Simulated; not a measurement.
Q: Write an input for a single-point calculation of SmO with PBE (scalar-relativistic), a cutoff of 420 eV (density cutoff 4 times that), a Γ-centred 6×6×6 mesh and Gaussian smearing of 0.05 eV, with collinear spin, starting moments 6.00, 0.00 μB on the atoms in order. Forces, stress and eigenvalues are wanted, and also Löwdin populations. The structure:
```
Sm O
1.0
     3.0595753755    0.0000000000    0.0000000000
     0.0000000000    3.0595753755    0.0000000000
     0.0000000000    0.0000000000    3.0595753755
Sm O
1 1
Direct
  0.0000000000 0.0000000000 0.0000000000
  0.5000000000 0.5000000000 0.5000000000
```

A: 
```yaml
crystal:
  lattice:
    - [3.0595753755, 0.0, 0.0]
    - [0.0, 3.0595753755, 0.0]
    - [0.0, 0.0, 3.0595753755]
  atoms:
    - { symbol: Sm, position: [0.0, 0.0, 0.0], spin: 6.0 }
    - { symbol: O, position: [0.5, 0.5, 0.5] }
basis:
  ecutwfc: 420
  ecutrho_ratio: 4
kpoints:
  mp_grid: { grid: [6, 6, 6] }
hamiltonian:
  xc: pbe
scf:
  occupations: { method: gaussian, width: 0.05 }
output:
  forces: true
  stress: true
  eigenvalues: true
  populations: true
magnetization:
  spin_polarized: true
```

Launched as:
```sh
dft run input.yaml --threads 2 --pin off --max-ram 2662MiB --backend cpu --events-out ev --progress --plain --runs-dir out
```

Run as written, it has 22 valence electrons, 587 plane waves at Γ, 48 symmetry operations and 20 irreducible k-points; it took 17 SCF iterations in all. Cost: 2.7 s on 2 threads of Arm Neoverse V2, with other jobs on the host, peak memory 0.29 GiB.

This is a trial structure; measured cells of the compound in the Crystallography Open Database are in space group Fm-3m (rock salt).
